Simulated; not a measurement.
Method: DFT PBE, scalar-relativistic, plane waves, PAW. The final run on the 8-atom cell used 420 eV, a Γ-centred 4×6×4 mesh, 0.02 eV smearing and no spin polarisation.

The zero of energy is the elements' standard structures at the same level; no fitted shifts are applied.

Task: Suggest a trial structure for an orthorhombic semiconductor with formula CdTe, with a gap near 0.8 eV, a formation energy near −0.38 eV/atom and a density near 4.78 g/cm³, in a cell of 8 atoms. Its symmetry should be Pnma (No. 62).

Result: CdTe, space group Pnma (No. 62). Cd is surrounded by 4 Te at 2.82–2.92 Å; around Te lie 4 Cd at 2.82–2.92 Å.

```cif
data_structure
_symmetry_space_group_name_H-M 'P 1'
_symmetry_Int_Tables_number 1
_cell_length_a 8.6097
_cell_length_b 4.8142
_cell_length_c 8.0513
_cell_angle_alpha 90.000
_cell_angle_beta 90.000
_cell_angle_gamma 90.000
_cell_volume 333.72
loop_
_atom_site_label
_atom_site_type_symbol
_atom_site_fract_x
_atom_site_fract_y
_atom_site_fract_z
_atom_site_occupancy
Cd1 Cd 0.84713 0.75000 0.39737 1
Cd2 Cd 0.65287 0.25000 0.89737 1
Cd3 Cd 0.34714 0.75000 0.10263 1
Cd4 Cd 0.15287 0.25000 0.60263 1
Te1 Te 0.81407 0.25000 0.59228 1
Te2 Te 0.68593 0.75000 0.09228 1
Te3 Te 0.31407 0.25000 0.90772 1
Te4 Te 0.18593 0.75000 0.40772 1
```

* Volume per atom: 41.72 Å³
* Density: 4.78 g/cm³
* Formation energy: −0.382 eV/atom
* Gap on the 4×6×4 mesh of the 8-atom cell: 0.79 eV

The cell was found from a structure generator's guess, not taken from experiment. The answer needn't be unique; the calculation gave this one.

Spin–orbit coupling, which can matter for Te, is left out. Kohn–Sham gaps at this level usually fall short of measured ones. The missing spin–orbit coupling can work the other way here. The reference form of Te is held partly by dispersion forces, which this level lacks. A later test with randomly moved atoms came back to the same energy, though modes that don't fit the test's cell weren't probed.

Wall-clock times with 8 atoms in the input, where recorded: PBE single point, 4.3 s; PBE cell relaxation, 31 s. They ran on 4 threads of Arm Neoverse V2. Launch command: `dft run input.yaml --threads 4 --pin off --max-ram 8192MiB --backend cpu --events-out ev --progress --plain --runs-dir out`. The times give a sense of scale, and aren't a controlled comparison. The hosts were shared, so the times are rough. The program was a development build.
